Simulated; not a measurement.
**Computed properties of LaSb (rocksalt)**

All numbers come from an electronic-structure code. Calculated for a static, non-magnetic cell.

The cell is rocksalt LaSb; cell and atoms were relaxed with r2SCAN. Space group Fm-3m (No. 225), cubic; conventional cell a = 6.563 Å, 35.33 Å³ an atom. La is surrounded by 6 Sb at 3.28 Å; Sb is surrounded by 6 La at 3.28 Å.

```
CELL_PARAMETERS angstrom
0.00000 3.28138 3.28138
3.28138 0.00000 3.28138
3.28138 3.28138 0.00000
ATOMIC_POSITIONS crystal
La 0.00000 0.00000 0.00000
Sb 0.50000 0.50000 0.50000
```

Band edges at fixed r2SCAN geometry:
```
  level  k mesh             gap (eV)  kind  edges  least direct gap (eV)        rough cost
    LDA   6×6×6  none (overlap 0.37)     –      –                      –  2.1 core-seconds
    PBE   6×6×6  none (overlap 0.36)     –      –                      –    3 core-seconds
PBE+SOC   6×6×6  none (overlap 0.44)     –      –                      –   14 core-seconds
 r2SCAN   6×6×6  none (overlap 0.15)     –      –                      –    5 core-seconds
```
All runs use a smearing of 0.02 eV.
Wave cutoffs: 420 eV, 500 eV (r2SCAN).
Costs come from shared machines and give only the order; PBE's includes the band path.

With r2SCAN the bands overlap by 0.15 eV (counted from 1, band 13 peaks at Γ and band 14 bottoms out at X): no gap. PBE+SOC gives no gap: the lowest nominally empty band dips 0.44 eV below the top of the last filled one (its bottom at X, the top at Γ), so the cell is a metal or semimetal at this level.

No level opens a gap, but no hybrid is among them, and semilocal functionals can close a real gap.

Only the levels marked +SOC include spin-orbit coupling.
